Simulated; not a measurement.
All numbers below come from DFT PBE, scalar-relativistic, plane waves, PAW. All cells share a 420 eV cutoff and Γ-centred k meshes spaced about 0.3 Å⁻¹ or finer (0.25 for metals, 2π included). No spin polarisation.

These are static total energies at zero pressure.

Two forms of LaZr₂O₂ were relaxed alike.

A.

```
La Zr O
1.0
     3.35037    0.00000    0.00000
    -1.67519    2.90151    0.00000
     0.00000    0.00000    8.43715
La Zr O
1 2 2
Cartesian
  0.0000 0.0000 0.0000
  1.6752 0.9672 5.5231
  0.0000 1.9343 2.9140
  1.6752 0.9672 1.6359
  0.0000 1.9343 6.8013
```

B.

```
La Zr O
1.0
     1.68699    0.97398    8.33636
    -1.68699    0.97398    8.33636
     0.00000   -1.94796    8.33636
La Zr O
1 2 2
Direct
  0.00000 0.00000 0.00000
  0.78263 0.78263 0.78263
  0.21737 0.21737 0.21737
  0.40100 0.40100 0.40100
  0.59900 0.59900 0.59900
```

Question: Which is lower in energy, and by how much?

Answer: B is lower, by 82 meV/atom. A has space group P-3m1 (No. 164), 16.4 Å³/atom and no gap on its mesh; B has space group R-3m (No. 166), 16.4 Å³/atom and no gap. In A, La has 6 O at 2.53 Å, 6 La at 3.35 Å and 6 Zr at 3.50 Å; Zr is surrounded by 3 O at 2.32 Å, 9 Zr at 3.25–3.35 Å and 3 La at 3.50 Å; O is surrounded by 3 Zr at 2.32 Å and 3 La at 2.53 Å. In B, La is surrounded by 6 O at 2.58 Å, 6 La at 3.37 Å and 6 Zr at 3.49 Å; around Zr lie 3 O at 2.29 Å, 9 Zr at 3.20–3.37 Å and 3 La at 3.49 Å; O is surrounded by 3 Zr at 2.29 Å and 3 La at 2.58 Å. Both come from trial cells of a structure search.

In P-3m1, R-3m an odd number of electrons in the primitive cell allows no gap without spin; a larger cell or a magnetic state could open one. Trial moments fell under 0.15 μB along the way in P-3m1 and R-3m; another start might hold them. With atoms moved at random, A and B came back.

Wall time of the runs, where recorded: PBE single point (2 runs, 5 atoms), 4.4 to 8.6 s each on one thread; PBE cell relaxation (2 runs, 5 atoms), 32 to 98 s each on one thread; PBE phonon run, 6.7 min on 3 threads. They ran on Intel Xeon 6975P-C (Granite Rapids). Launch command of the longest: `dft run input.yaml --threads 3 --pin off --max-ram 7680MiB --backend cpu --events-out ev --progress --plain --runs-dir out`. Each time covers all that its run computed. The hosts were shared, and the program was a development build.
